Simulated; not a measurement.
# F-GeGe-F chair monolayer in a perpendicular field, part 2 of 4

What dipole does a perpendicular field induce in the F-GeGe-F chair monolayer? A positive field points along +c.

Plane-wave DFT, PBE-D4, built-in PAW (set soft_1); PAW set soft_1 (the session's first sound run).

So far. Step 2 (Relaxing the slab): The lattice constant a goes from 3.960 to 4.254 Å.

## 3. Atoms held, field 0

A sawtooth potential applies the field, turning back in the middle of the vacuum. With the dipole correction the typed value is the field outside the slab. The induced dipole is small, so the SCF threshold is tight.

The cell differs from the one that the last finished run ended in (c 39.640 → 22.134 Å).

Input file input.yaml:

```yaml
crystal:
  lattice:
    - [4.2537901533, 0.0, 0.0]
    - [-2.1268950766, 3.6838903351, 0.0]
    - [0.0, 0.0, 22.1337875662]
  atoms:
    - { symbol: F, position: [0.6666666667, 0.3333333333, 0.4066181612] }
    - { symbol: Ge, position: [0.6666666667, 0.3333333333, 0.4865896721] }
    - { symbol: Ge, position: [0.3333333333, 0.6666666667, 0.5134103279] }
    - { symbol: F, position: [0.3333333333, 0.6666666667, 0.5933818388] }
kpoints:
  mp_grid: { grid: [12, 12, 1] }
  band_path:
    path: [[0, 0, 0], [0.5, 0, 0], [0.33333333, 0.33333333, 0], [0, 0, 0]]
    npoints: 16
hamiltonian:
  xc: pbe
  dispersion: d4
  pseudopotentials: { kind: paw, paw: { folder: soft_1 } }
scf:
  occupations: { method: fermi_dirac, width: 0.05 }
  convergence: { dr2_threshold: 1.0e-10 }
efield:
  axis: 3
  dipole_correction: true
  ramp_position: 0.97
  ramp_width: 0.06
  amplitude: 0
output:
  dos: { projected: true, e_range: [-6, 5] }
  bader: true
  write_potential: true
  write_density: true
  volumetric_format: npy
  elf: true
```

On the command line:

```bash
> dft run input.yaml --threads 4 --pin off --max-ram 6144MiB --backend cpu --events-out ev --progress --plain --runs-dir out
```

Numbers of over 12 decimals in the logs are rounded to 6 here.

Log:

```text
[...]
Crystal: 4 atoms, lattice volume = 346.847 Å³
Basis set: ecut = 420 eV, 6727 PW (Γ)
Bands: 26, of which v1, the nominal top of the filled ones, is band 21 counted from 1 (20 counted from 0)
Symmetry: 6 space group operations
k-points: 19 of 144 (time reversal used)
[...]
SCF iter   1: F=—  HF=-10208.614530 eV  |F-HF|=—  |Δ(HF+E_count)|=         —  Δρ=4.20e-2  dr2=5.90e0  ethr=3.10e-3  p=0.000 e·Å  D=1.19e-14 V/Å  ΔV_dip=-0.00 eV  dr2_dipole=2.43e-10  V_vac-E_F(+/−)=6.13/6.13 eV  ⟨swp⟩=6.8  Hψ=2417  notcnv=0
efield: sawtooth ramp at fractional position 0.9700 (set: `efield.ramp_position`, or a place that a band, a saddle search or an elastic batch's reference lends), width 0.0600; the density the first Hamiltonian is built on has a dipole p = 0.000 e·Å; the dipole correction subtracts the counter field D = 1.19e-14 V/Å, which shifts the + side's vacuum level by -0.00 eV against the − side's; the planar-averaged density in the ramp window peaks in size at 1.6e-6 e/Å³
[...]
SCF iter   2: F=—  HF=-10213.797901 eV  |F-HF|=—  |Δ(HF+E_count)|=    5.18e0  Δρ=1.14e-1  dr2=4.08e1  ethr=3.10e-3  p=-0.000 e·Å  D=-2.44e-5 V/Å  ΔV_dip=0.00 eV  dr2_dipole=1.80e-7  V_vac-E_F(+/−)=6.77/6.77 eV  ⟨swp⟩=4.7  Hψ=1468  notcnv=0  defer=16  recentre
[...]
SCF iter  12: F=-10207.016998 eV  HF=-10207.016998 eV  |F-HF|=2.18e-11  |Δ(HF+E_count)|=  3.60e-10  Δρ=7.22e-8  dr2=1.51e-11  ethr=1.00e-12  p=-0.000 e·Å  D=-2.62e-7 V/Å  ΔV_dip=0.00 eV  dr2_dipole=4.11e-13  V_vac-E_F(+/−)=7.03/7.03 eV  ⟨swp⟩=11.2  Hψ=1730  notcnv=0
SCF 1 converged in 12 iterations: F = -10207.016998 eV  dr2 = 1.51e-11
[...]
NSCF: frozen V_eff on 49 k-points
efield: sawtooth ramp at fractional position 0.9700 (kept from the solve that this one continues, or follows in the run), width 0.0600; the density the first Hamiltonian is built on has a dipole p = -0.000 e·Å; the dipole correction subtracts the counter field D = -2.62e-7 V/Å, which shifts the + side's vacuum level by +0.00 eV against the − side's; the planar-averaged density in the ramp window peaks in size at 4.0e-6 e/Å³
[...]
SCF converged after 12 iterations
Free energy (F): -10207.016998 eV
[...]
Internal energy: -10207.015120 eV  (E = F + TS)
E sigma→0 (E₀):  -10207.016059 eV
Entropy (-TS):   -0.001877 eV (-0.469 meV/atom)
Fermi energy:    -4.453974 eV
Dipole field:    D = 0.000000 V/Å  (p = 0.000001 e·Å, saw-weighted, corrected)
Work function:   Φ+ = 7.0256 eV   Φ− = 7.0256 eV
Levels:          The Fermi level and band energies are counted from a zero that moves with the ramp; work functions are not
[...]
--- Band table (eV; the first three rows and the last of 19) ---
  k-point 0: bands = [... 17 lower, -8.3304, -8.3304, -4.5957, -4.4916, -4.4916, -2.4993, -0.5141, -0.5141, ... 1 higher]
  k-point 1: bands = [... 17 lower, -8.3303, -8.3233, -5.5679, -4.6014, -3.5635, -2.3883, -0.5455, -0.2607, ... 1 higher]
  k-point 2: bands = [... 17 lower, -8.3315, -8.3058, -6.4552, -4.8548, -2.9185, -2.1337, -0.2965, 0.4151, ... 1 higher]
  k-point 18: bands = [... 17 lower, -8.4373, -7.9905, -7.9905, -6.5119, 0.0216, 0.0216, 0.9950, 0.9950, ... 1 higher]
--- Bader charges: 4 sites ---
  site symbol  charge [e]  shift [e]
     0      F     -0.6723     0.0053
     1     Ge      0.6723     0.0053
     2     Ge      0.6723     0.0053
     3      F     -0.6723     0.0053
  estimated error of the sums over rays = 2.3e-4 e
```

The job ended after 26 s (4 threads of Arm Neoverse V1, shared host; peak memory 0.66 GiB).

This step gave:

| Item | Value |
| --- | --- |
| energy at zero smearing | -10207.0161 eV |
| work function, upper face | 7.026 eV |
| dipole along the normal | 7.54e-7 e·Å |

Running mean over a fixed 2.5 Å (it still follows the layers) of the planar mean; the ramp of the sawtooth is left out. Electron's electrostatic potential energy less the Fermi level against z:

z (Å), electron's electrostatic potential energy less the Fermi level (eV) and a bar from the least value:
```
     2.95       7.03 ##############################
     3.39       7.03 ##############################
     3.84       7.03 ##############################
     4.28       7.03 ##############################
     4.72       7.03 ##############################
     5.16       7.03 ##############################
     5.61       7.03 ##############################
     6.05       7.02 ##############################
     6.49       7.02 ##############################
     6.94       6.99 ##############################
     7.38       6.73 #############################
     7.82       5.95 ###########################
     8.26       5.07 ########################
     8.71       4.23 ######################
     9.15       2.74 ##################
     9.59       0.64 ############
    10.03      -1.38 ######
    10.48      -2.67 ##
    10.92      -3.35 
    11.21      -3.35 
    11.66      -2.67 ##
    12.10      -1.38 ######
    12.54       0.64 ############
    12.99       2.74 ##################
    13.43       4.23 ######################
    13.87       5.07 ########################
    14.31       5.95 ###########################
    14.76       6.73 #############################
    15.20       6.99 ##############################
    15.64       7.02 ##############################
    16.08       7.02 ##############################
    16.53       7.03 ##############################
    16.97       7.03 ##############################
    17.41       7.03 ##############################
    17.85       7.03 ##############################
    18.30       7.03 ##############################
    18.74       7.03 ##############################
    19.18       7.03 ##############################
```

The density of states has structure finer than the step of the table below, so its rows give means over 0.25 eV, whole bins alone (the curve runs from -6 to 1.99 eV). Peaks (eV: height): -4.870: 8.68, -4.790: 16.1, -4.730: 17.7, -4.350: 9.07, -3.880: 36.9, -3.350: 8.36.

Table of density of states by energy, zero at the Fermi level; means over each step:

energy (eV), density of states (states/eV a cell) and a bar:
```
    -5.25        0.0 
    -5.00        3.2 ##########
    -4.75        9.9 ##############################
    -4.50        5.0 ###############
    -4.25        5.8 ##################
    -4.00        8.0 ########################
    -3.75        8.9 ###########################
    -3.50        1.6 #####
    -3.25        3.2 ##########
    -3.00        1.2 ####
    -2.75        0.7 ##
    -2.50        0.5 ##
    -2.25        0.3 #
    -2.00        0.9 ###
    -1.75        1.2 ####
    -1.50        1.3 ####
    -1.25        1.7 #####
    -1.00        1.5 #####
    -0.75        0.9 ###
    -0.50        0.7 ##
    -0.25        0.5 ##
     0.00        0.1 
     0.25        0.0 
     0.50        0.1 
     0.75        0.1 
     1.00        0.2 
     1.25        0.2 #
     1.50        0.5 ##
     1.75        1.6 #####
```

Projected DOS per atom over height of the atomic layer and energy from the Fermi level. Layers: F Ge Ge F from below.

Ten even steps from '0' (0.00 states/eV) to '9' (3.57 states/eV), each cell a mean:
```
0220
0000
0000
0000
0000
0000
0000
0110
0110
0110
0110
0000
0000
0000
3003
5005
9009
5115
8338
1001
0000
0000
```
Columns: height of the atomic layer (Å) from 9 to 13.1 (not evenly spaced); rows upwards: energy from the Fermi level (eV) from -5.96 to 1.96.

The electronic bands at the labelled points (eV, zero at the Fermi level):

```
  point  band 18  band 19  band 20  band 21  band 22  band 23  band 24  band 25
      Γ    -3.88    -3.88    -0.14    -0.04    -0.04     1.95     3.94     3.94
halfway    -3.88    -3.83    -2.66    -0.68     1.75     2.54     5.06     5.81
      M    -3.89    -3.74    -3.36    -1.08     1.52     3.69     4.87     8.12
halfway    -3.95    -3.67    -3.40    -1.71     3.01     3.90     4.87     7.03
      K    -3.98    -3.54    -3.54    -2.06     4.48     4.48     5.45     5.45
halfway    -3.91    -3.79    -2.84    -1.13     2.46     3.08     4.16     6.65
      Γ    -3.88    -3.88    -0.14    -0.04    -0.04     1.95     3.94     3.94
```

ELF in the ca plane at fractional y = 0.333, with atoms of F and Ge within 0.2 Å of it. It is the smooth field of the valence electrons, not physical close to the nuclei.

Ten even steps from '0' (0.00) to '9' (0.81), each cell a mean:
```
00000000000000000245421368863000000000000000
00000000000000001479963345664100000000000000
00000000000000002699995222464100000000000000
00000000000000002698685234354100000000000000
00000000000000002599984322564100000000000000
00000000000000001378862356764100000000000000
00000000000000000134311368863000100000000000
00000000000000000000000367752012210000000000
00000000000000000000000256642123321000000000
00000000000000000000000256642123321000000000
00000000000000000011000368752002210000000000
```
Columns run along c (16.0 Å, from fractional 0.09 to 0.81 of the cell), rows up along a (4.3 Å). Atoms in or near the plane, at fractional coordinates: F at (0.41, 0.67), Ge at (0.49, 0.67).

Valence density in the ca plane at fractional y = 0.333, with atoms of F and Ge within 0.2 Å of it. It is the smooth field of the valence electrons, not physical close to the nuclei.

Values in units of 1e0 e/Å³, 6 rows by 16 columns, each cell a mean:
```
0.0 0.0 0.0 0.0 0.0 0.0 0.1 0.4 0.3 0.5 0.1 0.0 0.0 0.0 0.0 0.0
0.0 0.0 0.0 0.0 0.0 0.0 0.9 5.7 5.0 9.7 0.1 0.0 0.0 0.0 0.0 0.0
0.0 0.0 0.0 0.0 0.0 0.0 0.6 3.7 2.9 5.6 0.1 0.0 0.0 0.0 0.0 0.0
0.0 0.0 0.0 0.0 0.0 0.0 0.0 0.1 0.2 0.3 0.1 0.0 0.0 0.0 0.0 0.0
0.0 0.0 0.0 0.0 0.0 0.0 0.0 0.0 0.1 0.2 0.1 0.1 0.0 0.0 0.0 0.0
0.0 0.0 0.0 0.0 0.0 0.0 0.0 0.0 0.1 0.2 0.1 0.0 0.0 0.0 0.0 0.0
```
Columns run along c (16.0 Å, from fractional 0.09 to 0.81 of the cell), rows up along a (4.3 Å). Atoms in or near the plane, at fractional coordinates: F at (0.41, 0.67), Ge at (0.49, 0.67).

Electrostatic potential energy in the ca plane at fractional y = 0.333, with atoms of F and Ge within 0.2 Å of it. With pseudopotentials it is smooth inside the atoms' cores, unlike the true potential.

Ten even steps from '0' (-26 eV) to '9' (3 eV), each cell a mean:
```
99999999999999999999988766678899999999999999
99999999999999999997676300368899999999999999
99999999999999999950013000037899999999999999
99999999999999999920002011027899999999999999
99999999999999999960024000047899999999999999
99999999999999999998786311368899999999999999
99999999999999999999998766778899999999999999
99999999999999999999998877778899999999999999
99999999999999999999998887777899999999999999
99999999999999999999998887777899999999999999
99999999999999999999998877778899999999999999
```
Columns run along c (16.0 Å, from fractional 0.09 to 0.81 of the cell; values clipped at the 3rd and 97th percentile), rows up along a (4.3 Å). Atoms in or near the plane, at fractional coordinates: F at (0.41, 0.67), Ge at (0.49, 0.67).

The work function of the upper face is 7.03 eV.

## 4. Single point, field 0.05 V/Å

Changes to input.yaml since step 3:

```diff
@@ -27,6 +27,4 @@
   ramp_width: 0.06
-  amplitude: 0
+  amplitude: 0.05
 output:
-  dos: { projected: true, e_range: [-6, 5] }
-  bader: true
   write_potential: true
@@ -34,2 +32 @@
   volumetric_format: npy
-  elf: true
```

Log:

```text
[...]
Crystal: 4 atoms, lattice volume = 346.847 Å³
Basis set: ecut = 420 eV, 6727 PW (Γ)
Bands: 26, of which v1, the nominal top of the filled ones, is band 21 counted from 1 (20 counted from 0)
Symmetry: 6 space group operations
k-points: 19 of 144 (time reversal used)
[...]
k-point 0: bands = [... 17 lower, -8.3279, -8.3279, -4.5957, -4.4917, -4.4917, -2.4994, -0.5142, -0.5142, ... 1 higher]
  k-point 1: bands = [... 17 lower, -8.3280, -8.3214, -5.5679, -4.6014, -3.5636, -2.3885, -0.5456, -0.2607, ... 1 higher]
  k-point 2: bands = [... 17 lower, -8.3296, -8.3048, -6.4552, -4.8548, -2.9186, -2.1338, -0.2966, 0.4151, ... 1 higher]
  k-point 18: bands = [... 17 lower, -8.4369, -8.0045, -7.9761, -6.5118, 0.0192, 0.0239, 0.9925, 0.9975, ... 1 higher]
[key lines of the parts left out:]
SCF converged after 12 iterations
Free energy (F): -10207.017369 eV
Fermi energy:    -4.453997 eV
Dipole field:    D = 0.007755 V/Å  (p = 0.014864 e·Å, saw-weighted, corrected)
```

Run time: 12 s. Hardware: 4 threads; peak memory 0.61 GiB; 44 s of CPU time.

The dipole is 0.0149 e·Å.

## 5. Single point, field -0.05 V/Å

Changes to input.yaml since step 4:

```diff
@@ -27,3 +27,3 @@
   ramp_width: 0.06
-  amplitude: 0.05
+  amplitude: -0.05
 output:
```

Log:

```text
[...]
Crystal: 4 atoms, lattice volume = 346.847 Å³
Basis set: ecut = 420 eV, 6727 PW (Γ)
Bands: 26, of which v1, the nominal top of the filled ones, is band 21 counted from 1 (20 counted from 0)
Symmetry: 6 space group operations
k-points: 19 of 144 (time reversal used)
[...]
k-point 0: bands = [... 17 lower, -8.3279, -8.3279, -4.5957, -4.4917, -4.4917, -2.4994, -0.5142, -0.5142, ... 1 higher]
  k-point 1: bands = [... 17 lower, -8.3280, -8.3214, -5.5679, -4.6014, -3.5636, -2.3885, -0.5456, -0.2607, ... 1 higher]
  k-point 2: bands = [... 17 lower, -8.3296, -8.3048, -6.4552, -4.8548, -2.9186, -2.1338, -0.2966, 0.4151, ... 1 higher]
  k-point 18: bands = [... 17 lower, -8.4369, -8.0045, -7.9761, -6.5118, 0.0192, 0.0239, 0.9925, 0.9975, ... 1 higher]
[key lines of the parts left out:]
SCF converged after 12 iterations
Free energy (F): -10207.017369 eV
Fermi energy:    -4.453997 eV
Dipole field:    D = -0.007755 V/Å  (p = -0.014864 e·Å, saw-weighted, corrected)
```

It took 12 s on 4 threads; peak memory 0.61 GiB.

The dipole is -0.0149 e·Å.

## 6. Single point, field 0.1 V/Å

Changes to input.yaml since step 5:

```diff
@@ -25,5 +25,5 @@
   dipole_correction: true
-  ramp_position: 0.97
-  ramp_width: 0.06
-  amplitude: -0.05
+  ramp_position: 0.9218
+  ramp_width: 0.1563
+  amplitude: 0.1
 output:
```

Log:

```text
[...]
Crystal: 4 atoms, lattice volume = 346.847 Å³
Basis set: ecut = 420 eV, 6727 PW (Γ)
Bands: 26, of which v1, the nominal top of the filled ones, is band 21 counted from 1 (20 counted from 0)
Symmetry: 6 space group operations
k-points: 19 of 144 (time reversal used)
[...]
k-point 0: bands = [... 17 lower, -8.3206, -8.3206, -4.5957, -4.4916, -4.4916, -2.4998, -0.5142, -0.5142, ... 1 higher]
  k-point 1: bands = [... 17 lower, -8.3212, -8.3157, -5.5678, -4.6014, -3.5636, -2.3888, -0.5455, -0.2607, ... 1 higher]
  k-point 2: bands = [... 17 lower, -8.3238, -8.3016, -6.4550, -4.8547, -2.9187, -2.1340, -0.2966, 0.4151, ... 1 higher]
  k-point 18: bands = [... 17 lower, -8.4356, -8.0179, -7.9612, -6.5115, 0.0167, 0.0262, 0.9900, 1.0000, ... 1 higher]
[key lines of the parts left out:]
SCF converged after 12 iterations
Free energy (F): -10207.018484 eV
Fermi energy:    -4.453957 eV
Dipole field:    D = 0.015510 V/Å  (p = 0.029730 e·Å, saw-weighted, corrected)
```

Elapsed: 11 s, on 4 threads; peak memory 0.61 GiB.

The dipole is 0.0297 e·Å.

## 7. Atoms held, field 0.2 V/Å

Changes to input.yaml since step 6:

```diff
@@ -27,3 +27,3 @@
   ramp_width: 0.1563
-  amplitude: 0.1
+  amplitude: 0.2
 output:
```

Log:

```text
[...]
Crystal: 4 atoms, lattice volume = 346.847 Å³
Basis set: ecut = 420 eV, 6727 PW (Γ)
Bands: 26, of which v1, the nominal top of the filled ones, is band 21 counted from 1 (20 counted from 0)
Symmetry: 6 space group operations
k-points: 19 of 144 (time reversal used)
[...]
k-point 0: bands = [... 17 lower, -8.2954, -8.2954, -4.5960, -4.4917, -4.4917, -2.5015, -0.5144, -0.5144, ... 1 higher]
  k-point 1: bands = [... 17 lower, -8.2974, -8.2953, -5.5678, -4.6015, -3.5639, -2.3905, -0.5458, -0.2610, ... 1 higher]
  k-point 2: bands = [... 17 lower, -8.3031, -8.2896, -6.4544, -4.8548, -2.9192, -2.1354, -0.2969, 0.4148, ... 1 higher]
  k-point 18: bands = [... 17 lower, -8.4309, -8.0434, -7.9303, -6.5105, 0.0111, 0.0301, 0.9847, 1.0046, ... 1 higher]
[key lines of the parts left out:]
SCF converged after 12 iterations
Free energy (F): -10207.022944 eV
Fermi energy:    -4.454079 eV
Dipole field:    D = 0.031023 V/Å  (p = 0.059464 e·Å, saw-weighted, corrected)
```

It took 12 s on 4 threads; peak memory 0.61 GiB.

The dipole is 0.0595 e·Å.

## 8. Atoms held, field 0.3 V/Å

Changes to input.yaml since step 7:

```diff
@@ -25,6 +25,8 @@
   dipole_correction: true
-  ramp_position: 0.9218
-  ramp_width: 0.1563
-  amplitude: 0.2
+  ramp_position: 0.9186
+  ramp_width: 0.1628
+  amplitude: 0.3
 output:
+  dos: { projected: true, e_range: [-6, 5] }
+  bader: true
   write_potential: true
@@ -32 +34,2 @@
   volumetric_format: npy
+  elf: true
```

Log:

```text
[...]
Crystal: 4 atoms, lattice volume = 346.847 Å³
Basis set: ecut = 420 eV, 6727 PW (Γ)
Bands: 26, of which v1, the nominal top of the filled ones, is band 21 counted from 1 (20 counted from 0)
Symmetry: 6 space group operations
k-points: 19 of 144 (time reversal used)
[...]
k-point 2: bands = [... 17 lower, -8.2737, -8.2714, -6.4539, -4.8552, -2.9205, -2.1380, -0.2977, 0.4140, ... 1 higher]
  k-point 18: bands = [... 17 lower, -8.4237, -8.0670, -7.8985, -6.5091, 0.0047, 0.0331, 0.9789, 1.0087, ... 1 higher]
--- Bader charges: 4 sites ---
  site symbol  charge [e]  shift [e]
     0      F     -0.6839     0.0052
     1     Ge      0.6672     0.0053
     2     Ge      0.6772     0.0053
     3      F     -0.6605     0.0053
  estimated error of the sums over rays = 2.2e-4 e
[key lines of the parts left out:]
SCF converged after 12 iterations
Free energy (F): -10207.030377 eV
Fermi energy:    -4.454631 eV
Dipole field:    D = 0.046538 V/Å  (p = 0.089203 e·Å, saw-weighted, corrected)
```

Run time: 27 s. Hardware: 4 threads; peak memory 0.64 GiB.

The dipole is 0.0892 e·Å.

[end of part 2 of 4]

[Logs are printed without paths, hosts, clocks, repeated set-up lines and the standing remarks that a program may print on its own settings, such as how far it seeks lower states.]

[Hosts, paths, dates, database ids (printed as entryN), source tags and the programs' standing remarks are cut or masked in the printed files.]

[Maps of the electrostatic potential energy from the program leave out the sawtooth potential of an applied field or a dipole correction, so their vacuum need not be flat; planar profiles and work functions include it.]

[The density of states shown here was stored with 400 of the rows of the run's finer table, so its peaks can read low, often by over a quarter, or be missed, and its means over a window can be off by a tenth or more.]
